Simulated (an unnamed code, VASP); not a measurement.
## Cross-check of Ga9H4N9 (armchair GaN ribbon N=9 H edges) between VASP and the unnamed code

Wanted: the spread between two codes on one cell, functional and k mesh. The cell is taken from a series of runs on this material, whose earlier steps may have relaxed, scaled, displaced or heated it; both programs get it as it stands.

Main program and level: unnamed code; plane waves, with VASP 6.6.1 beside it; PBE.

## 1. Starting point

The cell holds 22 atoms: 9 Ga, 9 N and 4 H. Its edges and angles: a = 22.467 Å, b = 7.000 Å, c = 5.569 Å, α = 90.0°, β = 90.0°, γ = 90.0°. Vacuum lies along a and b. The structure's axis is c.

Coordinates:

```cif
data_structure
_symmetry_space_group_name_H-M 'P 1'
_symmetry_Int_Tables_number 1
_cell_length_a 22.4670
_cell_length_b 7.0000
_cell_length_c 5.5687
_cell_angle_alpha 90.000
_cell_angle_beta 90.000
_cell_angle_gamma 90.000
_cell_volume 875.79
loop_
_atom_site_label
_atom_site_type_symbol
_atom_site_fract_x
_atom_site_fract_y
_atom_site_fract_z
_atom_site_occupancy
Ga1 Ga 0.21301 0.50000 0.99609 1
Ga2 Ga 0.35695 0.50000 0.00340 1
Ga3 Ga 0.50000 0.50000 0.00312 1
Ga4 Ga 0.64305 0.50000 0.00340 1
Ga5 Ga 0.78699 0.50000 0.99609 1
Ga6 Ga 0.28616 0.50000 0.50412 1
Ga7 Ga 0.42864 0.50000 0.50325 1
Ga8 Ga 0.57136 0.50000 0.50325 1
Ga9 Ga 0.71384 0.50000 0.50412 1
N10 N 0.21725 0.50000 0.32471 1
N11 N 0.35730 0.50000 0.33633 1
N12 N 0.50000 0.50000 0.33626 1
N13 N 0.64270 0.50000 0.33633 1
N14 N 0.78275 0.50000 0.32471 1
N15 N 0.28529 0.50000 0.83674 1
N16 N 0.42846 0.50000 0.83648 1
N17 N 0.57154 0.50000 0.83648 1
N18 N 0.71471 0.50000 0.83674 1
H19 H 0.17822 0.50000 0.41781 1
H20 H 0.82178 0.50000 0.41781 1
H21 H 0.15267 0.50000 0.85878 1
H22 H 0.84733 0.50000 0.85878 1
```

## 2. The unnamed code: single point, PBE

The unnamed code runs on its default PAW (the set named soft_2) files.

With cell and atoms fixed, the geometry can't cause a difference; cores, projectors, grids and the points listed under the comparison can.

File input.yaml:

```yaml
crystal:
  lattice:
    - [22.467, 0.0, 0.0]
    - [0.0, 7.0, 0.0]
    - [0.0, 0.0, 5.5687312568]
  atoms:
    - { symbol: Ga, position: [0.213007817, 0.5, 0.996093947] }
    - { symbol: Ga, position: [0.356946104, 0.5, 0.003396755] }
    - { symbol: Ga, position: [0.5, 0.5, 0.003117988] }
    - { symbol: Ga, position: [0.643053896, 0.5, 0.003396755] }
    - { symbol: Ga, position: [0.786992183, 0.5, 0.996093947] }
    - { symbol: "N", position: [0.217252975, 0.5, 0.324709534] }
    - { symbol: "N", position: [0.357297439, 0.5, 0.336326377] }
    - { symbol: "N", position: [0.5, 0.5, 0.336259633] }
    - { symbol: "N", position: [0.642702561, 0.5, 0.336326377] }
    - { symbol: "N", position: [0.782747025, 0.5, 0.324709534] }
    - { symbol: H, position: [0.17822329, 0.5, 0.417806224] }
    - { symbol: H, position: [0.82177671, 0.5, 0.417806224] }
    - { symbol: Ga, position: [0.286155986, 0.5, 0.504118168] }
    - { symbol: Ga, position: [0.428643065, 0.5, 0.503246188] }
    - { symbol: Ga, position: [0.571356935, 0.5, 0.503246188] }
    - { symbol: Ga, position: [0.713844014, 0.5, 0.504118168] }
    - { symbol: "N", position: [0.285294498, 0.5, 0.836738103] }
    - { symbol: "N", position: [0.428455849, 0.5, 0.836482591] }
    - { symbol: "N", position: [0.571544151, 0.5, 0.836482591] }
    - { symbol: "N", position: [0.714705502, 0.5, 0.836738103] }
    - { symbol: H, position: [0.152674746, 0.5, 0.858780687] }
    - { symbol: H, position: [0.847325254, 0.5, 0.858780687] }
kpoints:
  mp_grid: { grid: [1, 1, 15] }
  band_path: { path: ["Γ", Z], npoints: 90 }
scf:
  occupations: { method: fermi_dirac, width: 0.05 }
hamiltonian:
  xc: pbe
output:
  dos: { e_range: [-5, 4] }
  write_potential: true
  write_density: true
  volumetric_format: npy
```

The run is started by

```
$ dft run input.yaml --threads 4 --pin off --max-ram 16384MiB --backend cpu --events-out ev --progress --plain --runs-dir out
```

Numbers of over 12 decimals in the logs are rounded to 6 here.

What it wrote:

```text
Engine: dft, aarch64-unknown-linux-gnu
Pseudopotentials: kind: paw
Pseudopotential: Ga, paw, valence charge 13, recommended cutoff 420 eV (normal), Ga.paw
Pseudopotential: N, paw, valence charge 5, recommended cutoff 420 eV (normal), N.paw
Pseudopotential: H, paw, valence charge 1, recommended cutoff 420 eV (normal), H.paw
Functional definition: PBE
  parameter kappa = 0.804
  parameter beta = 0.066725
  exchange = pbe_x(kappa = kappa, mu = beta*pi^2/3)
  correlation = pbe_c(beta = beta)
Crystal: 22 atoms, lattice volume = 875.789 Å³
Basis set: ecut = 420 eV, 17075 PW (Γ)
Bands: 105, of which v1, the nominal top of the filled ones, is band 83 counted from 1 (82 counted from 0)
Symmetry: 4 space group operations
Space group: Pmm2 (ITA 25), of the structure as read, at distance tolerance 9.6e-5 Å
k-points: 8 of 15 (time reversal used)
Non-local potential: Ga, projectors of the file, l = 0: 2, l = 1: 2, l = 2: 3, l = 3: 1
Non-local potential: N, projectors of the file, l = 0: 2, l = 1: 2, l = 2: 1
Non-local potential: H, projectors of the file, l = 0: 2, l = 1: 1
PAW form: soft (Blöchl's): semilocal exchange-correlation on the pseudo side does not see the compensation charge
PAW one-centre angular grid: Ga, 590 points (default); XC on 64 Gauss nodes
PAW one-centre angular grid: N, 110 points (default); XC on 64 Gauss nodes
PAW one-centre angular grid: H, 110 points (default); XC on 64 Gauss nodes
Initial density: superposition of atomic densities (neutral atoms: chi_scale 0, normalization atom), corrected by the library's trained network
Initial wavefunctions: pseudopotential atomic-orbital guess
Functional: x = pbe(κ = 0.804, μ = 0.219515), c = pbe(β = 0.066725)
SCF iter   1: F=—  HF=-37568.090361 eV  |F-HF|=—  |Δ(HF+E_count)|=         —  Δρ=2.19e-3  dr2=3.45e-2  ethr=1.77e-3  ⟨swp⟩=6.0  Hψ=3587  notcnv=0  defer=8
preconditioner: auto → Resta (q_TF=auto, 2.068 Å⁻¹)  ε∞=2.2  [insulator: Δε(μ)=2.367 eV  Ē_g=14.826 eV  σ=0.050 eV  W_gap=1.00  n_scr=124 (ndim 8)  ℏωp=16.2 eV  f_vac=0.613  D(μ)=0.00/eV (n_scr^D=0)  ε∞_Penn≈2.2  vacuum switching on, ρ_ref=1.6e-2 e/Å³]
SCF iter   2: F=—  HF=-37568.104256 eV  |F-HF|=—  |Δ(HF+E_count)|=   1.39e-2  Δρ=9.55e-4  dr2=6.46e-3  ethr=2.08e-5  ⟨swp⟩=2.0  Hψ=1253  notcnv=0  defer=123
SCF iter   3: F=—  HF=-37568.110023 eV  |F-HF|=—  |Δ(HF+E_count)|=   5.77e-3  Δρ=5.17e-4  dr2=1.82e-3  ethr=3.89e-6  ⟨swp⟩=2.0  Hψ=1029  notcnv=0  defer=123
SCF iter   4: F=—  HF=-37568.110982 eV  |F-HF|=—  |Δ(HF+E_count)|=   9.59e-4  Δρ=1.46e-4  dr2=2.24e-4  ethr=1.10e-6  ⟨swp⟩=2.5  Hψ=1438  notcnv=0  defer=123
SCF iter   5: F=—  HF=-37568.110989 eV  |F-HF|=—  |Δ(HF+E_count)|=   6.95e-6  Δρ=6.29e-5  dr2=3.62e-5  ethr=1.35e-7  ⟨swp⟩=2.0  Hψ=1383  notcnv=0  defer=123
SCF iter   6: F=—  HF=-37568.110882 eV  |F-HF|=—  |Δ(HF+E_count)|=   1.07e-4  Δρ=2.26e-5  dr2=3.84e-6  ethr=2.18e-8  ⟨swp⟩=2.0  Hψ=1233  notcnv=0  defer=123
SCF iter   7: F=—  HF=-37568.110889 eV  |F-HF|=—  |Δ(HF+E_count)|=   7.02e-6  Δρ=6.83e-6  dr2=3.31e-7  ethr=2.31e-9  ⟨swp⟩=2.0  Hψ=1363  notcnv=0  defer=123
SCF iter   8: F=-37568.110890 eV  HF=-37568.110890 eV  |F-HF|=3.46e-8  |Δ(HF+E_count)|=   3.99e-7  Δρ=2.02e-6  dr2=3.27e-8  ethr=6.02e-11  ⟨swp⟩=11.8  Hψ=3530  notcnv=0
SCF 1 converged in 8 iterations: F = -37568.110890 eV  dr2 = 3.27e-8
  greatest PAW one-centre occupation: 0.996 electrons in one spin orbital (limit 2), on the Ga atom at site 4 (counted from 0), in its partial waves of l = 2
NSCF: frozen V_eff on 91 k-points
WARN: The output density's exchange-correlation potential varies sharply where the density is thin. Do not read a vacuum level from v_tot or v_xc, or from such a field of the output density. On a cell that repeats whose density bears no net charge and no dipole along the vacuum's axis use v_es (v_loc + v_h of the components); under efield.dipole_correction with no amplitude use v_es + v_field, which holds any externa [...]
SCF converged after 8 iterations
Free energy (F): -37568.110890 eV
Harris-Foulkes:  -37568.110890 eV  (|F-HF|=3.46e-8)
Internal energy: -37568.110890 eV  (E = F + TS)
E sigma→0 (E₀):  -37568.110890 eV
Fermi energy:    -0.562874 eV
--- Per-component energies (eV) ---
  E_band       = -1887.761369
  E_kinetic    = 2256.711474
  E_local      = -65272.034027  (includes V_loc(G=0)·N_el)
  E_nonlocal   = 4258.836811
  E_hartree    = 31004.623308
  E_xc         = -1184.777291
  E_vxc        = -1237.310373  (∫ρ·V_xc dr)
  E_paw        = -19064.566317  (= ΣΔE_a)
  E_vpaw       = -3903.205262  (= ΣTr[D̂ρ^β])
  E_aug_tail   = -0.005383  (compensation charges beyond the density's cutoff)
  E_ewald      = 10433.100535
  E_smearing   = -0.000000  (= −TS)
  E_closure    = -0.000000  (closes the sum)
  Σ components = -37568.110890   (vs F -37568.110890, Δ=0.00e0)
--- Band table (eV; the first three rows and the last of 8) ---
  k-point 0: bands = [... 79 lower, -2.0581, -1.9337, -1.8538, -1.8079, 0.6323, 1.4321, 2.2892, 2.7019, ... 18 higher]
  k-point 1: bands = [... 79 lower, -2.0938, -1.9637, -1.8639, -1.8295, 0.6883, 1.4532, 2.2900, 2.7000, ... 18 higher]
  k-point 2: bands = [... 79 lower, -2.1896, -2.0513, -1.8924, -1.8922, 0.8415, 1.5189, 2.2957, 2.6931, ... 18 higher]
  k-point 7: bands = [... 79 lower, -2.6036, -2.3724, -2.2515, -2.1406, 2.1713, 2.4443, 2.4891, 2.5977, ... 18 higher]
```

Elapsed: 3 min, on 4 threads of Arm Neoverse V2, shared host; peak memory 4.7 GiB.

(Continued in part 2 of 2.)

[Lines on the potential files, build, host, timing and source positions are cut from VASP's logs without a mark.]

[Logs are printed without paths, hosts, clocks, repeated set-up lines and the standing remarks that a program may print on its own settings, such as how far it seeks lower states.]

[Hosts, paths, dates, database ids (printed as entryN), source tags and the programs' standing remarks are cut or masked in the printed files.]

[VASP runs that did not converge can be left out without a line of their own.]
